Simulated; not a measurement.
B₃SbP₂, ordered on the zincblende lattice (I-4m2) with 6 atoms a cell at its r2SCAN geometry, run at 2 levels of theory. (Calculated; spin-unpolarised; the phase may be known or hypothetical.)

The r2SCAN input:
```yaml
crystal:
  lattice:
    - [-1.6823875967, 1.6823875967, 7.2135975509]
    - [1.6823875967, -1.6823875967, 7.2135975509]
    - [1.6823875967, 1.6823875967, -7.2135975509]
  atoms:
    - { symbol: P, position: [0.1727712465, 0.1727712465, 0.0] }
    - { symbol: B, position: [0.75, 0.25, 0.5] }
    - { symbol: P, position: [0.8272287535, 0.8272287535, 0.0] }
    - { symbol: B, position: [0.4015120679, 0.9015120679, 0.5] }
    - { symbol: Sb, position: [0.5, 0.5, 0.0] }
    - { symbol: B, position: [0.0984879321, 0.5984879321, 0.5] }
kpoints:
  mp_grid: { grid: [10, 10, 10] }
  band_path:
    path:
      - [0.0, 0.0, 0.0]
      - [0.0, 0.0, 0.5]
      - [0.25, 0.25, 0.25]
      - [0.0, 0.5, 0.0]
      - [0.5, 0.5, -0.5]
      - [0.2635984155, 0.7364015845, -0.2635984155]
      - [-0.2635984155, 0.2635984155, 0.2635984155]
      - [-0.0271968309, 0.0271968309, 0.5]
      - [0.5, 0.5, -0.0271968309]
      - [0.148438, 0.148438, -0.148438]
    npoints: 1
hamiltonian:
  xc: r2scan
scf:
  occupations: { method: fixed }
  n_extra_bands: 5
output:
  forces: true
  stress: true
  eigenvalues: true
```

Main results, then, where recorded, the levels near the gap in eV from the Fermi energy (columns number the bands from 0), one row a point of the path (Γ, X, P, N, M, S, S₀, R, G, Γ–M (0.30)):
```
Crystal: 6 atoms, lattice volume = 81.670 Å³
Symmetry: 8 space group operations
Space group: I-4m2 (ITA 119)
```
```
Basis set: ecut = 500 eV, 2103 PW (Γ), FFT grids on a1+a3, a2+a3, a3
k-points: 102 of 1000 (time reversal used)
SCF converged after 6 iterations
Free energy (F): -8487.668322 eV
Fermi energy:    10.322843 eV
--- Forces (eV/Å), atoms counted from 1 ---
  atom   1  P       0.00000      0.00000    -0.00246
  atom   2  B       0.00000      0.00000      0.00000
  atom   3  P       0.00000      0.00000      0.00246
  atom   4  B       0.00000      0.00000    -0.00187
  atom   5  Sb      0.00000      0.00000      0.00000
  atom   6  B       0.00000      0.00000      0.00187
--- Stress (GPa, compression-positive) ---
       -0.011604       0.000000       0.000000
        0.000000      -0.011604       0.000000
        0.000000       0.000000      -0.013915
  P = ⅓ Tr σ = -0.0124 GPa (-0.124 kbar)
```
```tsv
band_13	band_14	band_15	band_16	band_17	band_18	band_19
-3.519	-0.462	0.000	0.000	0.627	0.976	2.386
-5.557	-5.552	-4.538	-4.285	0.909	1.395	3.145
-5.257	-5.008	-4.872	-4.386	1.554	1.726	1.909
-3.123	-2.966	-2.205	-0.699	2.511	2.739	3.663
-2.651	-2.521	-1.125	-1.125	0.649	1.120	1.971
-2.913	-2.867	-2.660	-0.677	2.478	2.793	3.883
-2.913	-2.867	-2.660	-0.677	2.478	2.793	3.883
-5.439	-5.436	-4.579	-4.327	0.996	1.481	3.149
-5.439	-5.436	-4.579	-4.327	0.996	1.481	3.149
-3.380	-0.705	-0.233	-0.233	0.625	1.018	2.253
```

r2SCAN gives an indirect gap of 0.625 eV, from Γ to Γ–M (0.30 of the way from Γ); the least direct gap is 0.627 eV at Γ. Least and direct gap differ so little that the kind isn't settled.

PBE0. Against the first input these blocks differ (the band path and keys that only write files left aside):
```yaml
kpoints:
  mp_grid: { grid: [6, 6, 6] }
hamiltonian:
  xc: pbe0
```

```
Basis set: ecut = 420 eV, 1597 PW (Γ), FFT grids on a1+a3, a2+a3, a3
k-points: 30 of 216 (time reversal used)
hybrid outer 1: dexx = +1.603e-2 eV, tail = 3.72e-5 eV
hybrid outer 2: dexx = +1.668e-6 eV, tail = 9.31e-9 eV, Δε = 1.39e-3 eV, ΔF = 3.41e-3 eV/Å
hybrid SCF converged: 2 outer / 12 inner (+5 warm-up)
Free energy (F): -8469.351420 eV
Fermi energy:    9.665111 eV
--- Forces (eV/Å), atoms counted from 1 ---
  atom   1  P       0.00000      0.00000      0.01631
  atom   2  B       0.00000      0.00000      0.00000
  atom   3  P       0.00000      0.00000    -0.01631
  atom   4  B       0.00000      0.00000      0.05273
  atom   5  Sb      0.00000      0.00000      0.00000
  atom   6  B       0.00000      0.00000    -0.05273
--- Stress (GPa, compression-positive) ---
       -1.493811       0.000000       0.000000
        0.000000      -1.493811       0.000000
        0.000000       0.000000      -1.824013
  P = ⅓ Tr σ = -1.6039 GPa (-16.039 kbar)
```
```tsv
band_13	band_14	band_15	band_16	band_17	band_18	band_19
-3.699	-0.471	0.000	0.000	1.837	2.139	3.646
-5.879	-5.867	-4.754	-4.484	2.052	2.509	4.351
-5.551	-5.263	-5.102	-4.588	2.708	2.910	3.076
-3.284	-3.120	-2.307	-0.726	3.758	4.030	4.987
-2.768	-2.669	-1.146	-1.146	1.858	2.287	3.225
-3.064	-3.004	-2.773	-0.704	3.727	4.076	5.183
-3.064	-3.004	-2.773	-0.704	3.727	4.076	5.183
-5.754	-5.728	-4.798	-4.527	2.140	2.600	4.356
-5.754	-5.728	-4.798	-4.527	2.140	2.600	4.356
-3.550	-0.724	-0.228	-0.228	1.830	2.190	3.486
```

With PBE0 the valence top lies at Γ and the conduction bottom at Γ–M (0.33 of the way from Γ), 1.83 eV higher; the smallest vertical gap, at Γ, is 1.84 eV. Least and direct gap differ so little that the kind isn't settled. The mean pressure at these positions is -1.6 GPa, compression counted positive. The stress of a hybrid is loosely converged here.

Small level splittings and stresses of the hybrids carry the error of their coarser meshes.

Totals of different functionals can't be compared.

No spin-orbit coupling is included; it can move band edges with weight on the heavy atoms by tenths of an eV.

Wall time of the runs with 6 atoms in the input: PBE band structure, 8.5 s; r2SCAN single point, 9.7 s; r2SCAN relaxation, 30 s; PBE relaxation, 39 s; PBE0 single point, 2.4 min. They ran on 4 threads of Arm Neoverse V2. Launch command: `dft run input.yaml --threads 4 --pin off --max-ram 6451MiB --backend cpu --events-out ev --progress --plain --runs-dir out`. This isn't a like-for-like benchmark. The hosts were shared with other jobs. The program was a development build.
